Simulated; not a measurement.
Calculated with an electronic-structure code: LuCo₂B₂, single run

Launch command:

```bash
dft run input.yaml --threads 1 --pin off --max-ram 2560MiB --backend cpu --events-out ev --progress --plain --runs-dir out
```

The input file (plane waves):

```yaml
crystal:
  lattice:
    - [0.0, 3.457142, 0.0]
    - [3.457142, 0.0, 0.0]
    - [1.728571, 1.728571, -4.588444]
  atoms:
    - { symbol: Co, position: [0.75, 0.25, 0.5] }
    - { symbol: Co, position: [0.25, 0.75, 0.5] }
    - { symbol: Lu, position: [0.0, 0.0, 0.0] }
    - { symbol: B, position: [0.375, 0.375, 0.25] }
    - { symbol: B, position: [0.625, 0.625, 0.75] }
  symmetry: { tolerance: 0.0003 }
kpoints:
  mp_grid: { grid: [6, 6, 6], shift: [0, 0, 0] }
magnetization:
  spin_polarized: false
scf:
  occupations: { method: gaussian, width: 2.0 }
  max_iter: 75
hamiltonian:
  pseudopotentials: { kind: paw }
  xc: pbe
basis:
  ecutwfc: 420
output:
  forces: true
  stress: true
  eigenvalues: true
```

Origin of the cell: a known structure type with other elements, at an estimated volume, so it need not be a known compound.

Output (shortened):

```
band count auto-derived: 46 (N_el = 65.0; filled up to band 33; 39 by the electrons, moments and atoms)
Pseudopotentials: kind: paw
Pseudopotential: Co, paw, valence charge 17, recommended cutoff 420 eV (normal), Co.paw
Pseudopotential: Lu, paw, valence charge 25, recommended cutoff 420 eV (normal), Lu.paw
Pseudopotential: B, paw, valence charge 3, recommended cutoff 420 eV (normal), B.paw
Functional definition: PBE
  exchange = pbe_x(kappa = kappa, mu = beta*pi^2/3)
  correlation = pbe_c(beta = beta)
Crystal: 5 atoms, lattice volume = 54.840 Å³
Basis set: ecut = 420 eV, 1071 PW (Γ), exchange–correlation on 48×48×72 points (8 copies of the dense FFT grid, shifted against one another)
Bands: 46, of which v1, the nominal top of the filled ones, is band 33 counted from 1 (32 counted from 0)
Symmetry: 16 space group operations
[… 8 lines left out …]
Initial density: superposition of atomic densities (neutral atoms: chi_scale 0, normalization atom), corrected by the library's trained network
Functional: x = pbe(κ = 0.804, μ = 0.219515), c = pbe(β = 0.066725)
SCF iter   1: F=—  HF=-25302.599045 eV  Δρ=3.26e-2  dr2=9.01e-1
SCF iter   2: F=—  HF=-25302.537782 eV  Δρ=1.59e-2  dr2=2.94e-1
SCF iter   3: F=—  HF=-25302.502641 eV  Δρ=3.64e-3  dr2=1.17e-2
SCF iter   4: F=—  HF=-25302.497777 eV  Δρ=1.35e-3  dr2=2.77e-3
SCF iter   5: F=—  HF=-25302.497321 eV  Δρ=8.00e-4  dr2=3.35e-4
SCF iter   6: F=—  HF=-25302.497194 eV  Δρ=1.96e-4  dr2=2.73e-5
SCF iter   7: F=—  HF=-25302.497208 eV  Δρ=6.93e-5  dr2=2.62e-6
SCF iter   8: F=—  HF=-25302.497208 eV  Δρ=2.94e-5  dr2=3.92e-7
SCF iter   9: F=-25302.497208 eV  HF=-25302.497208 eV  Δρ=7.27e-6  dr2=9.80e-9
SCF 1 converged in 9 iterations: F = -25302.497208 eV  dr2 = 9.80e-9
SCF converged after 9 iterations
Free energy (F): -25302.497208 eV
Harris-Foulkes:  -25302.497208 eV  (|F-HF|=8.31e-9)
Internal energy: -25295.954807 eV  (E = F + TS)
E sigma→0 (E₀):  -25299.226007 eV
Entropy (-TS):   -6.542401 eV (-1308.480 meV/atom)
[… 17 lines left out …]
  atom   1  Co     0.000000     0.000000     0.000000
  atom   2  Co     0.000000     0.000000     0.000000
  atom   3  Lu    -0.000000     0.000000     0.000000
  atom   4  B      0.000000     0.000000     0.700188
  atom   5  B      0.000000     0.000000    -0.700188
  max |Σ_I F_I| component: 3.47e-18 eV/Å
--- Stress (GPa, compression-positive) ---
       10.624685       0.000000       0.000000
        0.000000      10.624685       0.000000
        0.000000       0.000000       5.171070
  P = ⅓ Tr σ = 8.8068 GPa (88.068 kbar)
```

Question: Why shouldn't this run be trusted?

Answer: It holds a smearing of electronvolts: `scf.occupations` typed as { method: gaussian, width: 2.0 }. Self-consistency was reached. Its numbers aren't properties of the system.

The run took 3.8 s on 1 thread of Intel(R) Xeon(R) Platinum 8488C (Sapphire Rapids), on a shared host, peak memory 0.43 GiB, from the program's own first density.
